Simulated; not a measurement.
Theory: DFT PBE, scalar-relativistic, plane waves, PAW. All cells share a 420 eV cutoff and Γ-centred k meshes spaced at most about 0.3 Å⁻¹ (about 0.25 or finer for metals, 2π included). No spin polarisation.

Each guess is relaxed in cell and atoms at zero pressure, on a coarse mesh first where it starts far from rest and then on a converged one. The steps can't lower the symmetry of the start, but it can rise. Energies are static (0 K, no zero-point motion).

Two unrelaxed guesses for ZrPb₂O₃:

A.

```xyz
6
Lattice="4.4946 0.0000 0.0000 0.0000 4.4946 0.0000 0.0000 0.0000 6.3003" Properties=species:S:1:pos:R:3 pbc="T T T"
Zr    2.2473    2.2473    3.1501
Pb    0.0000    0.0000    0.0000
Pb    0.0000    0.0000    3.1501
O     0.0000    0.0000    4.8190
O     0.0000    0.0000    1.4813
O     2.2473    2.2473    0.0000
```

B.

```xyz
6
Lattice="3.9084 0.0000 0.0000 -1.9542 3.3848 0.0000 0.0000 0.0000 8.5491" Properties=species:S:1:pos:R:3 pbc="T T T"
Zr    0.0000    0.0000    0.0000
Pb    0.0000    0.0000    2.4976
Pb    0.0000    0.0000    6.0515
O     0.0000    2.2565    4.2746
O     1.9542    1.1282    4.2746
O     0.0000    0.0000    4.2746
```

Question: Where do they end, and which end is lower?

Answer: A ends lower, by 0.70 eV/atom. A: P4/mmm at 21.2 Å³/atom → P4/mmm at 22.3 Å³/atom; B: P6/mmm at 18.8 Å³/atom → P6/mmm at 20.0 Å³/atom. Counting O atoms around Pb and Zr (those within 1.25 times the shortest such distance or 1.15 times the sum of covalent radii, 1.27 where that leaves under three; a plus sign parts nearer from farther groups; the shortest distance is added where it exceeds 1.18 times the sum of covalent radii), the end of A has Zr 8+2 from 3.6 Å, Pb 2 and the end of B has Zr 14+12 from 5.0 Å, Pb 1. End of A. Conventional cell: a = 3.938 Å, c = 8.632 Å. Zr is surrounded by 4 Pb at 2.78 Å; Pb on its first site is surrounded by 2 O at 2.09 Å and 4 O at 2.78 Å; around O on a site of symmetry 4mm lie 1 Pb at 2.09 Å and 1 Pb at 2.23 Å; 2 more sites not described. End of B. Conventional cell: a = 3.714 Å, c = 10.034 Å. Zr is surrounded by 2 Pb at 2.91 Å; Pb has 1 O at 2.11 Å and 1 Zr at 2.91 Å; around O on a site of symmetry -6m2 lie 6 O at 2.14 Å (long against the sum of covalent radii); 1 more site not described.

Ends held by symmetry can be saddle points. Neither end is the lowest form computed: that has space group P6/mmm (No. 191) and lies 0.39 eV/atom below the better end. Even the lowest of the cells shown lies +0.23 eV/atom against the elements. Spin–orbit coupling, which can matter for Pb, is left out. Some structure types and database cells were kept out of the candidates from the start, so a known form may be missing.
